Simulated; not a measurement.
Input

```yaml
crystal:
  lattice:
    - [-3.9723463761, 3.9835242122, 1.7134427006]
    - [3.9835242122, -3.9723463761, 1.7134427006]
    - [2.1586133433, 2.1586133433, -1.6929704733]
  atoms:
    - { symbol: La, position: [0.9980549244, 0.0019450756, 1.0] }
    - { symbol: La, position: [0.7519450756, 0.2480549244, 0.5] }
hamiltonian:
  xc: pbesol
  pseudopotentials:
    kind: paw
    paw:
      La: "pseudopotentials/La.paw"
basis:
  ecutwfc: 420
  fft_grid_basis: typed
kpoints:
  mp_grid: { grid: [12, 12, 11], shift: [0, 0, 0] }
magnetization:
  spin_polarized: false
scf:
  occupations: { method: fermi_dirac, width: 0.1 }
  lower_state_search: "off"
output:
  stress: true
```

Terminal output

```
Warning: the record states the generating functional pbe (its physics header spells it `PBE`), which answers neither for hamiltonian.xc's functional nor for the pbesol family's — results may be inconsistent (PPs are generated against a specific XC)
Engine: dft, aarch64-unknown-linux-gnu
Pseudopotentials: kind: paw
Pseudopotential: La, paw, valence charge 11, recommended cutoff 420 eV (normal) 
Functional definition: PBEsol
  exchange = pbesol_x
  correlation = pbesol_c
Crystal: 2 atoms, lattice volume = 59.003 Å³
Basis set: ecut = 420 eV, 1141 PW (Γ)
Bands: 15, of which v1, the nominal top of the filled ones, is band 11 counted from 1 (10 counted from 0)
Symmetry: 4 space group operations
Space group: C2/c (ITA 15), of the structure as read, at distance tolerance 3.9e-5 Å
k-points: 433 of 1584
Non-local potential: La, projectors of the file, l = 0: 3, l = 1: 2, l = 2: 2, l = 3: 3
PAW form: soft (Blöchl's): semilocal exchange-correlation on the pseudo side does not see the compensation charge
PAW frozen core: La, regenerated for the run's functional, and the local potential with it (the file was generated under x = pbe(κ = 0.804, μ = 0.2195149727645171), c = pbe(β = 0.06672455060314922))
PAW one-centre angular grid: La, 590 points (default); XC on 64 Gauss nodes
Initial density: superposition of atomic densities (neutral atoms: chi_scale 0, normalization atom), corrected by the library's trained network
Initial wavefunctions: pseudopotential atomic-orbital guess
Functional: x = pbesol(κ = 0.804, μ = 0.12345679012345678), c = pbesol(β = 0.046)
SCF iter   1: F=—  HF=-12322.407882 eV  |F-HF|=—  |Δ(HF+E_count)|=         —  Δρ=4.27e-3  dr2=9.73e-3  ethr=1.77e-3  ⟨swp⟩=4.7  Hψ=32462  notcnv=0
SCF iter   2: F=—  HF=-12322.405561 eV  |F-HF|=—  |Δ(HF+E_count)|=   2.32e-3  Δρ=2.55e-3  dr2=3.56e-3  ethr=4.42e-5  ⟨swp⟩=2.1  Hψ=16056  notcnv=0
SCF iter   3: F=—  HF=-12322.404974 eV  |F-HF|=—  |Δ(HF+E_count)|=   5.87e-4  Δρ=4.06e-4  dr2=1.06e-4  ethr=1.62e-5  ⟨swp⟩=2.8  Hψ=12079  notcnv=0
SCF iter   4: F=—  HF=-12322.404957 eV  |F-HF|=—  |Δ(HF+E_count)|=   1.70e-5  Δρ=8.39e-5  dr2=2.03e-6  ethr=4.81e-7  ⟨swp⟩=2.5  Hψ=10025  notcnv=0
SCF iter   5: F=—  HF=-12322.404958 eV  |F-HF|=—  |Δ(HF+E_count)|=   7.76e-7  Δρ=2.68e-5  dr2=2.75e-7  ethr=9.24e-9  ⟨swp⟩=2.2  Hψ=11853  notcnv=0
SCF iter   6: F=-12322.404958 eV  HF=-12322.404958 eV  |F-HF|=1.82e-11  |Δ(HF+E_count)|=   1.07e-8  Δρ=2.48e-6  dr2=3.22e-9  ethr=4.55e-10  ⟨swp⟩=4.1  Hψ=23380  notcnv=0
SCF 1 converged in 6 iterations: F = -12322.404958 eV  dr2 = 3.22e-9
SCF converged after 6 iterations
Free energy (F): -12322.404958 eV
Harris-Foulkes:  -12322.404958 eV  (|F-HF|=1.82e-11)
Internal energy: -12322.302559 eV  (E = F + TS)
E sigma→0 (E₀):  -12322.353759 eV
Entropy (-TS):   -0.102399 eV (-51.199 meV/atom)
Fermi energy:    14.074977 eV
--- Per-component energies (eV) ---
  E_band       = -17.803368
  E_kinetic    = 395.416792
  E_local      = -517.419029  (includes V_loc(G=0)·N_el)
  E_nonlocal   = 193.128254
  E_hartree    = 169.644229
  E_xc         = -280.580147
  E_vxc        = -299.773838  (∫ρ·V_xc dr)
  E_paw        = -10656.793469  (= ΣΔE_a)
  E_vpaw       = -128.443082  (= ΣTr[D̂ρ^β])
  E_aug_tail   = -0.000000  (compensation charges beyond the density's cutoff)
  E_ewald      = -1626.038207
  E_core_change = 0.339019  (= ΣΔE_core)
  E_smearing   = -0.102399  (= −TS)
  E_closure    = 0.000000  (closes the sum)
  Σ components = -12322.404958   (vs F -12322.404958, Δ=0.00e0)
--- Stress (GPa, compression-positive) ---
        4.072457       0.315305      -0.101825
        0.315305       4.072457      -0.101825
       -0.101825      -0.101825       4.432876
  P = ⅓ Tr σ = 4.1926 GPa (41.926 kbar)
```

Launched by

```sh
dft run input.yaml --threads 2 --pin off --max-ram 5120MiB --backend cpu --events-out ev --progress --plain --runs-dir out
```

On 2 threads of Arm Neoverse V2 (shared host) this took about 9.2 s of wall time and 18 s of CPU time.
